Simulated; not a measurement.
# GaAs (Amm2): notebook

Runs on GaAs. Level: PBE0. Tasks: single point, relaxation of cell and atoms.

All numbers are computed with an electronic-structure code; they aren't measurements. Logs are shortened: lines on timing, memory, paths and dates and some standing lists are left out, and cuts for length are marked.

## 1. Starting point

The structure is orthorhombic, space group Amm2 (No. 38). The conventional cell has a = 5.456 Å, b = 4.909 Å, c = 4.154 Å, α = 90.00°, β = 90.00°, γ = 90.00°. Ga (site symmetry mm2) is surrounded by 1 As at 1.84 Å. As (site symmetry mm2) is surrounded by 1 Ga at 1.84 Å.

The cell was built by a generator and needn't be a form met in nature.

## 2. Single point, PBE0

The input, input:

```
crystal:
  lattice:
    - [5.45632772, 0.0, 0.0]
    - [0.0, 2.45425787, 2.07716247]
    - [0.0, -2.45425787, 2.07716247]
  atoms:
    - { symbol: Ga, position: [0.0, 0.13800646, 0.13800646] }
    - { symbol: As, position: [0.0, 0.69429999, 0.69429999] }
hamiltonian:
  xc: pbe0
  pseudopotentials: { kind: paw }
kpoints:
  mp_grid: { grid: [3, 4, 4] }
scf:
  occupations: { method: fermi_dirac, width: 0.05 }
output:
  forces: true
  stress: true
  eigenvalues: true
```

Potentials or basis: built-in PAW.

Log:

```text
Warning: output.stress: scf.convergence.dr2_threshold = 1e-7 eV (the SCF's general default) is looser than the 2e-10 eV advised for a printed stress (1e-10 eV for each atom of the cell: 2). What an SCF threshold leaves in a stress goes as its square root, and in the free energy as the threshold itself, and one threshold admits the most on a small cell: of the crystals measured, under no hybrid functional and no lock of the moments, on runs that ended without the residual-converged pass, on stresses that held no estimate of that error, the worst erred by over 100 MPa in a component at 1e-7 eV an atom and by under 5 at 1e-10. Set scf.convergence.dr2_threshold to 2e-10 eV or tighter. The threshold is an SCF's pass mark: one that does not reach it within its budget of iterations ends unconverged, or closes short of it on a stop that the run arms, and scf.convergence.dr2_threshold's page says what that costs each kind of run
Warning: output.stress: scf.exx.energy_threshold = 1e-6 eV is looser than the 2e-8 eV advised for a stress under a hybrid functional (1e-8 eV for each atom of the cell: 2). Every SCF of the exchange loop can meet its threshold on dr2 while the loop round them stops early: no threshold on dr2 bounds what that leaves in the stress. Set scf.exx.energy_threshold to 2e-8 eV or tighter. The threshold is the loop's pass mark: a loop that does not reach it within its budget of cycles ends unconverged, and scf.exx.energy_threshold's page has the law
GPUs: using 1 of 1 available (devices: 1).
Engine: dft, x86_64-unknown-linux-gnu
Pseudopotentials: kind: paw
Pseudopotential: Ga, paw, valence charge 13, recommended cutoff 420 eV (normal), Ga.paw
Pseudopotential: As, paw, valence charge 15, recommended cutoff 420 eV (normal), As.paw
Functional definition: PBE0
  parameter a = 0.25
  parameter kappa = 0.804
  parameter beta = 0.06672455060314922
  exchange = (1 - a)*pbe_x(kappa = kappa, mu = beta*pi^2/3) + a*exact_x
  correlation = pbe_c(beta = beta)
device memory: the entry about to start is reckoned to put 0.5 GiB on a device that reports 50.3 GiB free (of which the cap on the GPU budget leaves the run 18.0 GiB)
GPU FFT provider: cuFFT
GPU libraries: cuBLAS 13.8.2, cuFFT 12.4.0, cuSOLVER 12.3.4
Crystal: 2 atoms, lattice volume = 55.632 Å³
Basis set: ecut = 420 eV, 1109 PW (Γ), exchange–correlation on 80×48×48 points (8 copies of the dense FFT grid, shifted against one another)
Bands: 18, of which v1, the nominal top of the filled ones, is band 14 counted from 1 (13 counted from 0)
Symmetry: 4 space group operations
Space group: Amm2 (ITA 38), of the structure as read, at distance tolerance 3.8e-5 Å
k-points: 14 of 48 (time reversal used)
Non-local potential: Ga, projectors of the file, l = 0: 2, l = 1: 2, l = 2: 3, l = 3: 1
Non-local potential: As, projectors of the file, l = 0: 2, l = 1: 2, l = 2: 3, l = 3: 1
PAW form: soft (Blöchl's): semilocal exchange-correlation on the pseudo side does not see the compensation charge
PAW frozen core: Ga, regenerated for the run's functional, and the local potential with it (the file was generated under x = pbe(κ = 0.804, μ = 0.2195149727645171), c = pbe(β = 0.06672455060314922))
PAW frozen core: As, regenerated for the run's functional, and the local potential with it (the file was generated under x = pbe(κ = 0.804, μ = 0.2195149727645171), c = pbe(β = 0.06672455060314922))
PAW one-centre angular grid: Ga, 590 points (default); XC on 64 Gauss nodes
PAW one-centre angular grid: As, 590 points (default); XC on 64 Gauss nodes
Initial density: superposition of atomic densities (neutral atoms: chi_scale 0, normalization atom), corrected by the library's trained network
Initial wavefunctions: pseudopotential atomic-orbital guess
GPU buffer pool allocated for 23040 grid points (all kernels)
GPU transforms: local potential and band sums: pruned to the plane-wave sphere, on 40×24×24
Functional: x = pbe(κ = 0.804, μ = 0.2195149727645171), c = pbe(β = 0.06672455060314922), warm-up for x = 0.75 pbe(κ = 0.804, μ = 0.2195149727645171) + 0.25 exact, c = pbe(β = 0.06672455060314922)
SCF iter   1: F=—  HF=-8634.723801 eV  |F-HF|=—  |Δ(HF+E_count)|=         —  Δρ=5.93e-3  dr2=1.98e-2  ethr=1.77e-3  ⟨swp⟩=10.3  Hψ=1153  notcnv=0
preconditioner: auto → none  [insulator: Δε(μ)=0.317 eV  Ē_g=16.159 eV  σ=0.050 eV  W_gap=0.50  n_scr=16 (ndim 8)  ℏωp=21.1 eV  f_vac=0.358  D(μ)=1.61/eV (n_scr^D=6)]
SCF iter   2: F=—  HF=-8634.719261 eV  |F-HF|=—  |Δ(HF+E_count)|=   4.54e-3  Δρ=2.60e-3  dr2=2.00e-3  ethr=7.08e-5  ⟨swp⟩=4.5  Hψ=651  notcnv=0  defer=1
SCF iter   3: F=—  HF=-8634.719561 eV  |F-HF|=—  |Δ(HF+E_count)|=   3.00e-4  Δρ=7.81e-4  dr2=2.28e-4  ethr=7.16e-6  ⟨swp⟩=3.1  Hψ=613  notcnv=0
SCF iter   4: F=—  HF=-8634.719592 eV  |F-HF|=—  |Δ(HF+E_count)|=   3.11e-5  Δρ=3.33e-4  dr2=3.35e-5  ethr=8.16e-7  ⟨swp⟩=4.0  Hψ=659  notcnv=0
iter 5 solved again at ethr=4.51e-9 eV; its pass at ethr=1.20e-7 eV (dr2=1.26e-6 eV) is discarded
SCF iter   5: F=—  HF=-8634.719608 eV  |F-HF|=—  |Δ(HF+E_count)|=   1.61e-5  Δρ=5.52e-5  dr2=1.30e-6  ethr=4.51e-9  ⟨swp⟩=4.0  Hψ=1132  notcnv=0
SCF iter   6: F=—  HF=-8634.719609 eV  |F-HF|=—  |Δ(HF+E_count)|=   7.06e-7  Δρ=1.77e-5  dr2=1.64e-7  ethr=4.51e-9  ⟨swp⟩=3.0  Hψ=584  notcnv=0
SCF iter   7: F=—  HF=-8634.719609 eV  |F-HF|=—  |Δ(HF+E_count)|=   3.28e-8  Δρ=4.04e-6  dr2=9.38e-9  ethr=5.87e-10  ⟨swp⟩=3.1  Hψ=592  notcnv=0
SCF iter   8: F=-8634.719609 eV  HF=-8634.719609 eV  |F-HF|=3.86e-10  |Δ(HF+E_count)|=   1.01e-8  Δρ=1.18e-6  dr2=5.32e-10  ethr=3.35e-11  ⟨swp⟩=3.4  Hψ=588  notcnv=0
SCF 1 converged in 8 iterations: F = -8634.719609 eV  dr2 = 5.32e-10
device memory: the entry about to start is reckoned to put 1.1 GiB on a device that reports 50.2 GiB free (of which the cap on the GPU budget leaves the run 18.0 GiB)
GPU FFT provider: cuFFT
GPU libraries: cuBLAS 13.8.2, cuFFT 12.4.0, cuSOLVER 12.3.4
Initial density: handed on by an earlier stage of this run
Initial wavefunctions: those handed on with the density
GPU buffer pool allocated for 23040 grid points (all kernels)
GPU transforms: local potential and band sums: pruned to the plane-wave sphere, on 40×24×24
Functional: x = 0.75 pbe(κ = 0.804, μ = 0.2195149727645171) + 0.25 exact, c = pbe(β = 0.06672455060314922)
Exchange kernel: α = 0.2500, full range, Wigner–Seitz truncation, v(0) = 6559.9115 eV·Å³, q-mesh 3×4×4, nearest image of the exchange supercell L = 12.86 Å, pair-density grid 24×15×15, without the augmentation charges, whose exchange is taken in its separable form by FFT convolution over the k-point mesh (sized by the pseudopotential files, 40×24×24 at the most), smooth part of the exact exchange by density-matrix convolution in up to 1.47 GiB of GPU memory as planned if the GPU has room (build and FFT work areas not counted)
Frozen-core exchange: fock
iter 1 solved again at ethr=5.57e-5 eV; its pass at ethr=1.00e-1 eV (dr2=1.56e-2 eV) is discarded
SCF iter   1: F=—  HF=-8636.297861 eV  |F-HF|=—  |Δ(HF+E_count)|=         —  Δρ=1.08e-2  dr2=3.66e-2  ethr=5.57e-5  ⟨swp⟩=4.3  Hψ=1451  notcnv=0
eigensolver tolerance schedule calibrated: the retry pair's looser diagonalisation under-reported the residual by θ = 0.36 (0.11/decade); ethr = c·dr2/N_el runs at the constant in force after the calibration composes with the one it found (an armed cap, an earlier calibration), c = 8.1e-2
preconditioner: auto → none  [insulator: Δε(μ)=0.142 eV  Ē_g=19.577 eV  σ=0.050 eV  W_gap=0.53  n_scr=16 (ndim 8)  ℏωp=21.1 eV  f_vac=0.356  D(μ)=1.22/eV (n_scr^D=6)]
SCF iter   2: F=—  HF=-8636.280437 eV  |F-HF|=—  |Δ(HF+E_count)|=   1.74e-2  Δρ=2.29e-3  dr2=1.52e-2  ethr=5.57e-5  ⟨swp⟩=4.0  Hψ=805  notcnv=0
SCF iter   3: F=—  HF=-8636.279966 eV  |F-HF|=—  |Δ(HF+E_count)|=   4.71e-4  Δρ=1.56e-3  dr2=1.06e-2  ethr=4.91e-6  ⟨swp⟩=4.0  Hψ=666  notcnv=0
SCF iter   4: F=—  HF=-8636.279996 eV  |F-HF|=—  |Δ(HF+E_count)|=   2.96e-5  Δρ=1.77e-4  dr2=1.05e-2  ethr=1.29e-6  ⟨swp⟩=3.0  Hψ=537  notcnv=0
SCF iter   5: F=—  HF=-8636.279992 eV  |F-HF|=—  |Δ(HF+E_count)|=   3.84e-6  Δρ=2.34e-5  dr2=3.67e-7  ethr=2.68e-8  ⟨swp⟩=4.0  Hψ=804  notcnv=0
SCF iter   6: F=-8636.279992 eV  HF=-8636.279992 eV  |F-HF|=5.97e-9  |Δ(HF+E_count)|=   1.97e-7  Δρ=8.14e-6  dr2=2.53e-8  ethr=1.06e-9  ⟨swp⟩=3.3  Hψ=658  notcnv=0  defer=1
SCF 2 converged in 6 iterations: F = -8636.279992 eV  dr2 = 2.53e-8
  Residual-converged pass: ⟨swp⟩=3.1  Hψ=518  notcnv=0  max |occ|·‖R‖ = 6.7e-6 eV (tolerance 6.7e-6 eV)  dr2=2.49e-8  dr2_onsite=8.65e-9  max |Δocc| = 2.8e-11
hybrid outer 1: dexx = +1.357e-2 eV, tail = 2.85e-2 eV
GPU FFT provider: cuFFT
GPU libraries: cuBLAS 13.8.2, cuFFT 12.4.0, cuSOLVER 12.3.4
GPU buffer pool allocated for 23040 grid points (all kernels)
GPU transforms: local potential and band sums: pruned to the plane-wave sphere, on 40×24×24
Exchange kernel: α = 0.2500, full range, Wigner–Seitz truncation, v(0) = 6559.9115 eV·Å³, q-mesh 3×4×4, nearest image of the exchange supercell L = 12.86 Å, pair-density grid 24×15×15, without the augmentation charges, whose exchange is taken in its separable form by FFT convolution over the k-point mesh (sized by the pseudopotential files, 40×24×24 at the most), smooth part of the exact exchange by density-matrix convolution in up to 1.47 GiB of GPU memory as planned if the GPU has room (build and FFT work areas not counted)
Frozen-core exchange: fock
SCF iter   1: F=—  HF=-8636.299548 eV  |F-HF|=—  |Δ(HF+E_count)|=         —  Δρ=1.31e-3  dr2=1.14e-3  ethr=5.08e-4  ⟨swp⟩=2.3  Hψ=509  notcnv=0
preconditioner: auto → none  [insulator: Δε(μ)=0.396 eV  Ē_g=19.457 eV  σ=0.050 eV  W_gap=0.75  n_scr=16 (ndim 8)  ℏωp=21.1 eV  f_vac=0.354  D(μ)=0.63/eV (n_scr^D=2)]
SCF iter   2: F=-8636.299238 eV  HF=-8636.299269 eV  |F-HF|=3.00e-5  |Δ(HF+E_count)|=   2.80e-4  Δρ=4.06e-4  dr2=2.96e-4  ethr=3.15e-6  ⟨swp⟩=4.0  Hψ=628  notcnv=0
SCF 3 stopped early in 2 iterations: F = -8636.299238 eV  dr2 = 2.96e-4
  Residual-converged pass: ⟨swp⟩=5.4  Hψ=930  notcnv=0  max |occ|·‖R‖ = 6.3e-6 eV (tolerance 6.7e-6 eV)  dr2=2.95e-4  dr2_onsite=9.24e-6  max |Δocc| = 6.8e-9
hybrid outer 2: dexx = +2.268e-3 eV, tail = 1.60e-3 eV, Δε = 1.71e-1 eV (about 4.72e-2 eV left of the loop's levels), ΔF = 6.69e-2 eV/Å (tail 6.58e-2)
GPU FFT provider: cuFFT
GPU libraries: cuBLAS 13.8.2, cuFFT 12.4.0, cuSOLVER 12.3.4
GPU buffer pool allocated for 23040 grid points (all kernels)
GPU transforms: local potential and band sums: pruned to the plane-wave sphere, on 40×24×24
Exchange kernel: α = 0.2500, full range, Wigner–Seitz truncation, v(0) = 6559.9115 eV·Å³, q-mesh 3×4×4, nearest image of the exchange supercell L = 12.86 Å, pair-density grid 24×15×15, without the augmentation charges, whose exchange is taken in its separable form by FFT convolution over the k-point mesh (sized by the pseudopotential files, 40×24×24 at the most), smooth part of the exact exchange by density-matrix convolution in up to 1.47 GiB of GPU memory as planned if the GPU has room (build and FFT work areas not counted)
Frozen-core exchange: fock
SCF iter   1: F=—  HF=-8636.301327 eV  |F-HF|=—  |Δ(HF+E_count)|=         —  Δρ=2.32e-4  dr2=4.30e-5  ethr=1.09e-5  ⟨swp⟩=3.3  Hψ=530  notcnv=0
preconditioner: auto → none  [insulator: Δε(μ)=0.555 eV  Ē_g=19.472 eV  σ=0.050 eV  W_gap=0.75  n_scr=16 (ndim 8)  ℏωp=21.1 eV  f_vac=0.353  D(μ)=0.63/eV (n_scr^D=2)]
SCF iter   2: F=—  HF=-8636.301318 eV  |F-HF|=—  |Δ(HF+E_count)|=   8.89e-6  Δρ=6.09e-5  dr2=2.08e-5  ethr=8.47e-8  ⟨swp⟩=3.3  Hψ=521  notcnv=0
SCF iter   3: F=—  HF=-8636.301318 eV  |F-HF|=—  |Δ(HF+E_count)|=   1.72e-8  Δρ=1.44e-5  dr2=1.97e-5  ethr=4.04e-9  ⟨swp⟩=4.1  Hψ=673  notcnv=0
SCF iter   4: F=—  HF=-8636.301616 eV  |F-HF|=—  |Δ(HF+E_count)|=   2.99e-4  Δρ=4.61e-5  dr2=1.47e-6  ethr=2.71e-10  ⟨swp⟩=5.1  Hψ=1049  notcnv=0
SCF iter   5: F=—  HF=-8636.301616 eV  |F-HF|=—  |Δ(HF+E_count)|=   5.11e-7  Δρ=1.97e-5  dr2=3.85e-7  ethr=2.71e-10  ⟨swp⟩=4.0  Hψ=724  notcnv=0
SCF iter   6: F=—  HF=-8636.301616 eV  |F-HF|=—  |Δ(HF+E_count)|=   1.82e-8  Δρ=2.87e-6  dr2=3.03e-7  ethr=2.71e-10  ⟨swp⟩=3.0  Hψ=553  notcnv=0
SCF iter   7: F=—  HF=-8636.301617 eV  |F-HF|=—  |Δ(HF+E_count)|=   1.63e-6  Δρ=8.97e-6  dr2=5.52e-8  ethr=1.60e-11  ⟨swp⟩=5.1  Hψ=1043  notcnv=0
SCF iter   8: F=—  HF=-8636.301617 eV  |F-HF|=—  |Δ(HF+E_count)|=   1.58e-8  Δρ=1.44e-6  dr2=1.55e-8  ethr=1.60e-11  ⟨swp⟩=4.0  Hψ=637  notcnv=0
SCF iter   9: F=—  HF=-8636.301617 eV  |F-HF|=—  |Δ(HF+E_count)|=  5.28e-11  Δρ=1.21e-7  dr2=1.50e-8  ethr=1.60e-12  ⟨swp⟩=4.0  Hψ=528  notcnv=0
Mixer restart at iter 9: flushing history
SCF iter  10: F=-8636.301617 eV  HF=-8636.301617 eV  |F-HF|=1.10e-9  |Δ(HF+E_count)|=   6.49e-8  Δρ=2.19e-6  dr2=3.41e-9  ethr=1.00e-12  ⟨swp⟩=4.9  Hψ=858  notcnv=0
SCF 4 converged in 10 iterations: F = -8636.301617 eV  dr2 = 3.41e-9
  Residual-converged pass: ⟨swp⟩=1.2  Hψ=256  notcnv=0  max |occ|·‖R‖ = 2.0e-6 eV (tolerance 2.0e-6 eV)  dr2=3.41e-9  dr2_onsite=1.12e-10  max |Δocc| = 9.8e-18
hybrid outer 3: dexx = +1.463e-5 eV, tail = 6.14e-8 eV, Δε = 1.12e-1 eV (about 2.44e-3 eV left of the loop's levels), ΔF = 1.75e-2 eV/Å (tail 1.35e-3)
hybrid SCF converged: 3 outer / 18 inner (+8 warm-up), last move |dexx| = 1.46e-5 eV, tail = 6.14e-8 eV
Stability not checked: this state was not tested for a lower state beside it, because the functional holds exact exchange (a hybrid, or Hartree-Fock), whose exchange loop this test does not read (fock_operator; see scf.lower_state_search)
Free energy (F): -8636.301617 eV
Frozen-core exchange: fock
Harris-Foulkes:  -8636.301617 eV  (|F-HF|=1.10e-9)
Internal energy: -8636.296922 eV  (E = F + TS)
E sigma→0 (E₀):  -8636.299270 eV
Entropy (-TS):   -0.004695 eV (-2.348 meV/atom)
Fermi energy:    6.441472 eV
--- Per-component energies (eV) ---
  E_band       = -489.348020
  E_kinetic    = 227.791866
  E_local      = -5883.420764  (includes V_loc(G=0)·N_el)
  E_nonlocal   = -245.985574
  E_hartree    = 2910.138355
  E_xc         = -117.911651
  E_vxc        = -110.575937  (∫ρ·V_xc dr)
  E_exx        = -121.458160  (= α·E_x^exact, valence–valence)
  E_paw        = -3735.505738  (= ΣΔE_a)
  E_vpaw       = -54.518188  (= ΣTr[D̂ρ^β])
  E_aug_tail   = -0.000118  (compensation charges beyond the density's cutoff)
  E_ewald      = -1669.218039
  E_core_change = -0.727099  (= ΣΔE_core)
  E_smearing   = -0.004695  (= −TS)
  E_closure    = -0.000000  (closes the sum)
  Σ components = -8636.301617   (vs F -8636.301617, Δ=0.00e0)
--- Forces (eV/Å), atoms counted from 1 ---
  atom   1  Ga     0.00000000     0.00000000    12.68394189
  atom   2  As     0.00000000     0.00000000   -12.68427852
  max |Σ_I F_I| component: 3.37e-4 eV/Å
--- Stress (GPa, compression-positive) ---
       -0.399493       0.000000       0.000000
        0.000000      17.173512       0.000000
        0.000000       0.000000      88.850339
  P = ⅓ Tr σ = 35.2081 GPa (352.081 kbar)
--- Band table (eV; the first three rows and the last of 14) ---
  k-point 0: bands = ["-34.2333", "-34.1207", "-34.0202", "-33.9016", "-33.8867", "-14.4266", "-13.8713", "-13.7329", "-13.6405", "-13.5004", "-10.5472", "0.3905", "2.3017", "5.2341", "8.3017", "9.4697", "11.7191", "15.1160"]
  k-point 1: bands = ["-34.2268", "-34.1119", "-34.0204", "-33.8981", "-33.8881", "-14.3242", "-13.8485", "-13.7590", "-13.6194", "-13.5138", "-9.8476", "-1.3390", "1.4749", "5.0582", "9.4941", "10.9923", "11.1034", "13.3395"]
  k-point 2: bands = ["-34.2208", "-34.1035", "-34.0205", "-33.8944", "-33.8893", "-14.2724", "-13.8492", "-13.7869", "-13.5495", "-13.5244", "-8.3732", "-4.8458", "3.6240", "7.1855", "7.2492", "9.6940", "12.1155", "12.3822"]
  k-point 13: bands = ["-34.2421", "-34.0891", "-34.0241", "-33.8925", "-33.8901", "-14.5202", "-13.7686", "-13.6492", "-13.5539", "-13.5369", "-5.6195", "-2.3553", "-1.3077", "1.9956", "4.5098", "10.6909", "11.2115", "13.2611"]
```

Wall time 56 s (1 × NVIDIA H100 80GB HBM3 with 2 threads of AMD EPYC 7R13 (Zen 3), shared host); peak memory 1.9 GiB.

Results:

- Free energy: -8636.3016 eV
- Pressure: 35.2 GPa
- Largest force: 12.684 eV/Å
- Band gap on the k mesh: none (metal or under the smearing width)

Forces on the atoms (eV/Å):
```
Ga    0.000   0.000  12.684
As    0.000   0.000 -12.684
```

Stress tensor (GPa, compression positive):
```
-0.40  0.00  0.00
 0.00 17.17  0.00
 0.00  0.00 88.85
```

Caveat: the k mesh is coarse (spacing up to 0.50 Å⁻¹), so the values aren't converged, least of all with exact exchange; the pressure on the cell as given is tens of GPa; this functional lacks dispersion, which binds the layers, so the pressure and a relaxed spacing across them are unreliable; the PAW data sets come from PBE, with cores solved anew for the run's functional, which leaves a small shift of forces and pressure; forces of over 1 eV/Å show positions far from the minimum, so gaps and moduli don't describe the material at rest; the thresholds are loose for stress.

[end of part 1 of 2]
